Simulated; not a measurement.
## Relaxing ytterbium (beta-Sn type)

Level of theory: DFT, LDA (PW92), plane waves (420 eV) with PAW, scalar-relativistic. The PAW files were generated under PBE, with cores re-solved for the functional.

k-point mesh 10×10×7, Fermi-Dirac smearing 0.1 eV, no spin polarisation. Cell and atoms relax.

Starting structure:

```
CELL_PARAMETERS angstrom
-3.41120 3.41120 1.86252
3.41120 -3.41120 1.86252
3.41120 3.41120 -1.86252
ATOMIC_POSITIONS crystal
Yb 0.00000 0.00000 0.00000
Yb 0.75000 0.25000 0.50000
```

**Question.** What cell does the relaxation end in?

**Answer.** P6_3/mmc with a = 3.458 Å, c = 5.685 Å (c/a = 1.644); 29.43 Å³ per atom against 43.35 at the start (-32.1 %).

The cell has left the beta-Sn structure type; it ends in P6_3/mmc.

**Question.** How much energy does the relaxation gain?

**Answer.** 549.7 meV per atom.

Path of the relaxation (the plane waves are chosen anew near the end, which can shift the energy a little):

```
step  E − E(final) (meV/atom)  V (Å³/atom)  P (GPa)  max force (eV/Å)
   0                   549.69       43.346    -3.74             0.000
   1                   439.79       38.613    -3.43             0.000
   2                   344.30       33.666    -2.38             0.001
   3                   304.07       28.634     0.41             0.006
   4                   303.90       29.265    -0.10             0.027
   5                   303.89       29.263    -0.10             0.026
   6                   302.74       29.121     0.01             0.026
   7                   282.18       29.383    -0.13             0.121
   8                   229.76       28.765     0.45             0.053
   9                   167.61       29.013     0.38             0.057
  10                    98.50       28.386     1.09             0.013
  11                    57.36       28.807     0.71             0.042
  12                    40.22       29.379     0.14             0.007
  13                    32.25       29.673    -0.23             0.027
  14                    18.24       29.554    -0.35             0.028
  15                    14.41       28.657     0.25             0.005
  16                    13.20       28.960     0.02             0.000
  17                    13.19       28.987     0.00             0.000
  18                     4.47       28.987     0.39             0.000
  19                     0.62       29.365     0.06             0.004
  20                     0.18       29.422     0.01             0.007
  21                     0.12       29.434     0.00             0.000
  22                     0.00       29.434     0.00             0.000
```

The k-point mesh keeps fewer symmetry operations than the starting structure has, so the cell can leave it.

Time and hardware: the run behind this (2 atoms in its input) took 5.6 min of wall time on 2 threads of Arm Neoverse V2. The command was `dft run input.yaml --threads 2 --pin off --max-ram 5120MiB --backend cpu --events-out ev --progress --plain --runs-dir out`. The host was shared, so the time is rough. The program was a development build.
